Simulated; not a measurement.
# Cu (diamond type): the cost of one run

Program: an electronic-structure code. Level of theory: DFT PBE, with the methods named in each step. These are calculated values, not measurements.

This is Cu in the diamond structure; at room conditions it is fcc.

## Step 1: The structure to begin with

It takes space group Fd-3m (No. 227, cubic). The conventional cell has a = 5.353 Å, b = 5.353 Å, c = 5.353 Å, α = 90.00°, β = 90.00°, γ = 90.00°. Cu (site symmetry -43m) has 4 Cu at 2.32 Å as nearest neighbours.

Structure file:

```
CELL_PARAMETERS angstrom
0.00000 2.67674 2.67674
2.67674 0.00000 2.67674
2.67674 2.67674 0.00000
ATOMIC_POSITIONS crystal
Cu 0.87500 0.87500 0.87500
Cu 0.12500 0.12500 0.12500
```

Whether this phase is the stable one at these pressures isn't tested.

Atoms are numbered in the order of the input: Cu1, Cu2.

## Step 2: The reference volume, LAPW

Contents of input.yaml:

```yaml
crystal:
  lattice:
    - [0.0, 2.6767426824, 2.6767426824]
    - [2.6767426824, 0.0, 2.6767426824]
    - [2.6767426824, 2.6767426824, 0.0]
  atoms:
    - { symbol: Cu, position: [-0.125, -0.125, -0.125] }
    - { symbol: Cu, position: [0.125, 0.125, 0.125] }
kpoints:
  mp_grid: { grid: [13, 13, 13] }
  band_path:
    path:
      - [0.0, 0.0, 0.0]
      - [0.5, 0.0, 0.5]
      - [0.625, 0.25, 0.625]
      - [0.375, 0.375, 0.75]
      - [0.0, 0.0, 0.0]
      - [0.5, 0.5, 0.5]
      - [0.5, 0.25, 0.75]
      - [0.5, 0.0, 0.5]
    npoints: 14
scf:
  occupations: { method: fermi_dirac, width: 0.08 }
hamiltonian:
  xc: pbe
  pseudopotentials: { kind: all_electron, lapw: { basis_error: 0.001 } }
output:
  forces: true
  stress: true
  eigenvalues: true
  populations: true
  dos: { projected: true, de: 0.2, e_range: [-14, 8] }
```

Launch:

```bash
dft run input.yaml --threads 1 --pin off --max-ram 2048MiB --backend cpu --events-out ev --progress --plain --runs-dir out
```

Q: Estimate wall time and peak memory on 1 thread of Arm Neoverse V1, shared host.

About 38 s, with a peak of 0.44 GiB.
